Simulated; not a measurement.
Level of theory: DFT PBE, scalar-relativistic, plane waves, PAW. All cells share a 420 eV cutoff and Γ-centred k meshes spaced at most about 0.3 Å⁻¹ (about 0.25 or finer for metals, 2π included). No spin polarisation.

All energies are static (0 K, no zero-point motion).

Two forms of Li2B3 were relaxed alike.

1.

```xyz
10
Lattice="1.7777 -4.0751 0.0000 1.7777 4.0751 0.0000 0.0000 0.0000 5.5683" Properties=species:S:1:pos:R:3 pbc="T T T"
Li    1.7777    1.3096    2.2443
Li    1.7777   -1.3096    3.3240
Li    1.7777   -2.7655    0.5398
Li    1.7777    2.7655    5.0285
B     2.6666   -0.6173    1.3921
B     0.8889    0.6173    4.1762
B     0.8889   -0.6173    1.3921
B     2.6666    0.6173    4.1762
B     1.7777    0.0000    0.0000
B     0.0000    0.0000    2.7842
```

2.

```xyz
5
Lattice="1.7742 1.0243 3.8391 -1.7742 1.0243 3.8391 0.0000 -2.0487 3.8391" Properties=species:S:1:pos:R:3 pbc="T T T"
Li    0.0000    0.0000   10.1908
Li    0.0000    0.0000    1.3264
B     0.8871   -0.5122    3.8391
B     0.0000    1.0243    3.8391
B    -0.8871   -0.5122    3.8391
```

Problem. Which is lower in energy, and by how much?

Solution. Cell 1 is lower, by 92 meV/atom. Cell 1 has space group Cmce (No. 64), 8.1 Å³/atom and no gap on its mesh; cell 2 has space group R-3m (No. 166), 8.4 Å³/atom and no gap. Counting B atoms around Li (those within 1.25 times the shortest such distance or 1.15 times the sum of covalent radii; a plus sign parts nearer from farther groups), cell 1 has Li 9 and cell 2 has Li 6+3. Cell 1 and cell 2 both hold B–B nets. The denser one is the lower, and pressure would at first widen the difference. Both come from invented guesses. The lowest form computed isn't among them: it has space group C2/m (No. 12), 10.8 Å³/atom and lies 78 meV/atom below the best shown.

Cells relaxed within their symmetry can be saddle points. Some types were kept out of the candidates beforehand, so the set may lack a known form.
